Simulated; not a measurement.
# AlIr: a single-point run

The task is a single-point run on AlIr. The structure is shown as the input types it.

Method: DFT, PBE, all-electron LAPW, scalar-relativistic.

### 1 The structure to begin with

Symmetry: Pm-3m, No. 221, cubic system. The conventional cell has a = 3.016 Å, b = 3.016 Å, c = 3.016 Å, α = 90.00°, β = 90.00°, γ = 90.00°. Al (site symmetry m-3m) has 8 Ir at 2.61 Å as nearest neighbours. Ir (site symmetry m-3m) has 8 Al at 2.61 Å as nearest neighbours.

Structure file:

```xyz
2
Lattice="3.0157 0.0000 0.0000 0.0000 3.0157 0.0000 0.0000 0.0000 3.0157" Properties=species:S:1:pos:R:3 pbc="T T T"
Al    0.0000    0.0000    0.0000
Ir    1.5079    1.5079    1.5079
```

### 2 The calculation

Contents of input.yaml:

```yaml
crystal:
  lattice:
    - [3.0157237182, 0.0, 0.0]
    - [0.0, 3.0157237182, 0.0]
    - [0.0, 0.0, 3.0157237182]
  atoms:
    - { symbol: Al, position: [0.0, 0.0, 0.0] }
    - { symbol: Ir, position: [0.5, 0.5, 0.5] }
kpoints:
  mp_grid: { grid: [14, 14, 14] }
  band_path:
    path:
      - [0.0, 0.0, 0.0]
      - [0.0, 0.5, 0.0]
      - [0.5, 0.5, 0.0]
      - [0.0, 0.0, 0.0]
      - [0.5, 0.5, 0.5]
      - [0.0, 0.5, 0.0]
      - [0.5, 0.5, 0.5]
      - [0.5, 0.5, 0.0]
    npoints: 14
scf:
  occupations: { method: fermi_dirac, width: 0.05 }
  max_iter: 3
hamiltonian:
  xc: pbe
  pseudopotentials: { kind: all_electron, lapw: { basis_error: 0.0005 } }
output:
  forces: true
  stress: true
  eigenvalues: true
  populations: true
```

Run with:

```sh
$ dft run input.yaml --threads 1 --pin off --max-ram 2048MiB --backend cpu --events-out ev --progress --plain --runs-dir out
```

**Question.** How will this run end, and is anything wrong with its input?

No self-consistency after 3 cycles. The density residual dr2 fell from 0.19 to 0.00697 eV (threshold 1.0e-7) and was still falling. The test that failed last is that of the onsite residual, at 0.182. Nothing that it prints is a result.

The suspect setting: scf.max_iter is 3. The limit on iterations ended the loop before it was done.

Remedy: delete scf.max_iter (the default then holds).

Of two timed runs behind this (inputs of 2 atoms; 1 unconverged or failed), the shorter lasted 12 s of wall time and the longer 44 s, on one thread of Arm Neoverse V1. The hosts were shared, so the times are rough. The program was a development build.
